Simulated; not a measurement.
# ZnSe: a single-point run

Wanted: a converged single-point run for ZnSe, and a check of what comes out. The structure is shown as the input types it. The cell is built on a prototype (CsCl type) and needn't be the phase found in nature.

Program: an electronic-structure code. Level of theory: density functional or hybrid calculation with the settings of its input, plane waves (as first typed). These are calculated values, not measurements.

8 further runs of the same task are left out: 1 for a known fault of the program, 7 that didn't finish.

### Step 1. The structure to begin with

It takes space group Pm-3m (No. 221, cubic). The conventional cell has a = 3.325 Å, b = 3.325 Å, c = 3.325 Å, α = 90.00°, β = 90.00°, γ = 90.00°. Zn (site symmetry m-3m) has 8 Se at 2.88 Å as nearest neighbours. Around Se (site symmetry m-3m) lie 8 Zn at 2.88 Å.

Structure file:

```
CELL_PARAMETERS angstrom
3.32515 0.00000 0.00000
0.00000 3.32515 0.00000
0.00000 0.00000 3.32515
ATOMIC_POSITIONS crystal
Zn 0.00000 0.00000 0.00000
Se 0.50000 0.50000 0.50000
```

### Step 2. The run

Input file input.yaml:

```yaml
crystal:
  lattice:
    - [3.3251530459, 0.0, 0.0]
    - [0.0, 3.3251530459, 0.0]
    - [0.0, 0.0, 3.3251530459]
  atoms:
    - { symbol: Zn, position: [0.0, 0.0, 0.0] }
    - { symbol: Se, position: [0.5, 0.5, 0.5] }
kpoints:
  mp_grid: { grid: [6, 6, 6] }
hamiltonian:
  xc: r2scan
scf:
  occupations: { method: fermi_dirac, width: 0.02 }
  n_extra_bands: 4
  max_iter: 1
output:
  forces: true
  stress: true
  eigenvalues: true
```

Started as:

```sh
$ dft run input.yaml --threads 4 --pin off --max-ram 3686MiB --backend cpu --events-out ev --progress --plain --runs-dir out
```

What happens when this is run?

The SCF did not converge in 1 cycle. The density residual dr2 stood at 0.0527 eV (threshold 1.0e-7). Nothing that it prints is a result.

The suspect setting: scf.max_iter is 1. The limit on iterations ended the loop before it was done.

Fix: delete scf.max_iter (the default then holds).

Of two timed runs behind this (inputs of 2 atoms; 1 unconverged or failed), the shorter lasted 1.2 s of wall time and the longer 2.4 s, on 4 threads (processor not recorded). The program was a development build.
